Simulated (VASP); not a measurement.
# CoO (P-6m2) in VASP: further runs, part 2 of 2

VASP 6.6.1. The steps go on from the part before.

### 4 Single point, PBE

File INCAR:

```
SYSTEM = CoO
  PREC = Accurate
  ENCUT = 520
  EDIFF = 1E-6
  ISMEAR = -1
  SIGMA = 0.05
  LREAL = .FALSE.
  LASPH = .TRUE.
  NELM = 100
  ALGO = Fast
  ISIF = 2
  LWAVE = .FALSE.
  LCHARG = .FALSE.
  GGA = PE
```

File KPOINTS:

```
Automatic mesh
0
G
  8 8 8
  0 0 0
```

File POSCAR:

```
CoO
1.0
   -1.4142300000      2.4495100000      2.7217200000
    2.8284500000      0.0000000000      2.7217200000
    1.4142200000      2.4495100000      0.0000000000
Co O
2 2
Direct
    0.2500000000      0.2500000000      0.7500000000
    0.7500000000      0.7500000000      0.2500000000
    0.8333300000      0.1666700000      0.5000000000
    0.3333300000      0.6666700000      0.0000000000
```

Potentials or basis: VASP PAW PBE potentials, release 64 (Co, O).

Launch:

```
> cat potpaw_PBE.64/Co/POTCAR potpaw_PBE.64/O/POTCAR > POTCAR
> mpirun -np 1 vasp_std > vasp.out
```

OUTCAR:

```text
SYSTEM = CoO
   PREC = Accurate
   ENCUT = 520
   EDIFF = 1E-6
   ISMEAR = -1
   LREAL = .FALSE.
   LASPH = .TRUE.
   NELM = 100
   ISIF = 2
   GGA = PE

 ion  position               nearest neighbor table
   1  0.250  0.250  0.750-   3 2.13   4 2.13   4 2.13   3 2.13   4 2.13   3 2.13   2 2.72   2 2.72
                             2 2.83   2 2.83   2 2.83   2 2.83
   2  0.750  0.750  0.250-   4 2.13   3 2.13   3 2.13   4 2.13   3 2.13   4 2.13   1 2.72   1 2.72
                             1 2.83   1 2.83   1 2.83   1 2.83
   3  0.833  0.167  0.500-   2 2.13   1 2.13   1 2.13   2 2.13   1 2.13   2 2.13
   4  0.333  0.667  0.000-   1 2.13   2 2.13   2 2.13   1 2.13   1 2.13   2 2.13

  LATTYP: Found a body centered orthorhombic cell.
 ALAT       =     2.8284478868
 B/A-ratio  =     1.7320537115
 C/A-ratio  =     1.9245325415

  Lattice vectors:

 A1 = (   1.4142300000,  -2.4495100000,  -2.7217200000)
 A2 = (  -1.4142300000,   2.4495100000,  -2.7217200000)
 A3 = (   2.8284500000,   0.0000000000,   2.7217200000)

Analysis of symmetry for initial positions (statically):
=====================================================================
 Subroutine PRICEL returns following result:

  LATTYP: Found a hexagonal cell.
 ALAT       =     2.8284478868
 C/A-ratio  =     0.9622662707

  Lattice vectors:

 A1 = (   1.4142200000,   2.4495100000,   0.0000000000)
 A2 = (  -2.8284500000,   0.0000000000,   0.0000000000)
 A3 = (   0.0000000000,   0.0000000000,   2.7217200000)

   2 primitive cells build up your supercell.

 Routine SETGRP: Setting up the symmetry group for a
 body centered orthorhombic supercell.

 Subroutine GETGRP returns: Found  4 space group operations
 (whereof  4 operations were pure point group operations)
 out of a pool of  8 trial point group operations.

The static configuration has the point symmetry C_2v.

Analysis of symmetry for dynamics (positions and initial velocities):
=====================================================================
[... 143 lines left out ...]
  Fermi-wavevector in a.u.,A,eV,Ry     =   1.516869  2.866468 31.305547  2.300893
  Thomas-Fermi vector in A             =   2.626201
   LORBIT       =      0    0 simple, 1 ext, 2 COOP (PROOUT), +10 PAW based schemes
   GGA     = PE    functional components
   LHFCALC =     F    Hartree Fock is set to
   AEXX    =    0.0000 exact exchange contribution
   IVDW    =     0    specifies the selected vdW correction
   LEPSILON=     F    determine dielectric tensor
   LRPA    =     F    only Hartree local field effects (RPA)
 non-spin polarized calculation
 RMM-DIIS sequential band-by-band and
  energy-cutoff  :      520.00
  volume of cell :       37.71
 maximum number of plane-waves:      1031
 NGX is ok and might be reduce to    30
   NGX = 15   NGY = 15   NGZ = 11

 number of electron      30.0000005 magnetization

 Free energy of the ion-electron system (eV)
  ---------------------------------------------------
  ext. energy  EPLUGINS =         0.00000000
  ---------------------------------------------------
  free energy    TOTEN  =       -24.74239652 eV

  energy without entropy =      -24.66099139  energy(sigma->0) =      -24.70169395

 E-fermi :   7.9343     XC(G=0): -12.6006

 val. band max:        7.9296174264   @ k =   0.5000   0.2500   0.1250
 cond. band min:       7.9345718179   @ k =  -0.2500   0.1250   0.0000
 fundamental gap:      0.0049543915
 Fermi energy:         7.9343267741

 k-point     1 :       0.0000    0.0000    0.0000
  band No.  band energies     occupation
      1     -12.5434      2.00000
      2     -10.8550      2.00000
      3       1.0520      2.00000
      4       1.4299      2.00000
      5       2.9318      2.00000
      6       3.6764      2.00000
[... 505 lines left out ...]
      6       3.0015      2.00000
[... 11 lines left out ...]
     18       9.0268      0.00000
     19      10.7328      0.00000

 [... further k-points ...]

------------------------ aborting loop because EDIFF is reached ----------------------------------------

  FORCE on cell =-STRESS in cart. coord.  units (eV):
  Direction    XX          YY          ZZ          XY          YZ          ZX
  --------------------------------------------------------------------------------------
  -------------------------------------------------------------------------------------
  Total       -2.7681861     -2.7694822     -3.1847375     -0.0011159      0.0000000      0.0000000
  in kB     -117.5992896   -117.6543516   -135.2954092     -0.0474076      0.0000000      0.0000000
  external PRESSURE =    -123.5163501 kB  Pullay stress =       0.0000000 kB

 VOLUME and BASIS-vectors are now :
 -----------------------------------------------------------------------------
  energy-cutoff  :      520.00
  volume of cell :       37.71
      direct lattice vectors                 reciprocal lattice vectors
    -1.414230000  2.449510000  2.721720000    -0.176775266  0.102060868  0.183707362
     2.828450000  0.000000000  2.721720000     0.176775266 -0.102060868  0.183707362
     1.414220000  2.449510000  0.000000000     0.176775266  0.306184047 -0.183707362

 POSITION                                       TOTAL-FORCE (eV/Angst)
 -----------------------------------------------------------------------------------
      1.41422      2.44951      1.36086        -0.005910      0.003412      0.000000
      1.41422      2.44951      4.08258        -0.005910      0.003412      0.000000
      0.00001      3.26601      2.72172         0.005910     -0.003412      0.000000
      1.41424      0.81650      2.72172         0.005910     -0.003412      0.000000
 -----------------------------------------------------------------------------------
    total drift:                                0.000026      0.000041     -0.000000

  FREE ENERGIE OF THE ION-ELECTRON SYSTEM (eV)
  ---------------------------------------------------
  free  energy   TOTEN  =       -24.7423965175 eV

  energy  without entropy=      -24.6609913867  energy(sigma->0) =      -24.70169395
```

It took 45 s on 1 thread of AMD EPYC 9R45 (Zen 5), shared host; peak memory 0.16 GiB.

What came out:

| Item | Value |
| --- | --- |
| Free energy | -24.7424 eV |
| Pressure | -12.4 GPa |
| Largest force | 0.007 eV/Å |
| Band gap on the k mesh | none (metal or under the smearing width) |

Forces in eV/Å, atoms in the order of the input:
```
Co  -0.006  0.003  0.000
Co  -0.006  0.003  0.000
O    0.006 -0.003  0.000
O    0.006 -0.003  0.000
```

Stress tensor (GPa, compression positive):
```
-11.76   0.00   0.00
  0.00 -11.77   0.00
  0.00   0.00 -13.53
```

Caveat: the run has no spin polarisation; semilocal functionals often make such compounds metallic where correlation or magnetic order opens a gap, which also shifts bond lengths. With open d or f shells a metallic result of PBE can be an artefact of self-interaction; +U or a hybrid may open a gap.

### 5 Summary

| spin | gap on the mesh (eV) | pressure (GPa) | moment (μB) | largest force (eV/Å) |
| --- | --- | --- | --- | --- |
| collinear, ferromagnetic start | none | -0.2 | 6.00 | - |
| collinear, antiferromagnetic start | none | 0.7 | 0.00 | 0.29 |
| off | none | -12.4 | - | 0.01 |

Alike in all rows: task single point; level PBE; potentials or basis VASP PAW PBE potentials, release 64 (Co, O); cell as given; k mesh 8 × 8 × 8; cutoff (eV) 520; smearing fermi-dirac 0.05 eV.

Every run on the cell as given and a fine mesh finds a metal.

Caveats: semilocal functionals often make such compounds metallic where correlation or magnetic order opens a gap, which also shifts bond lengths.

Absolute energies hang on the potentials; compare differences alone.
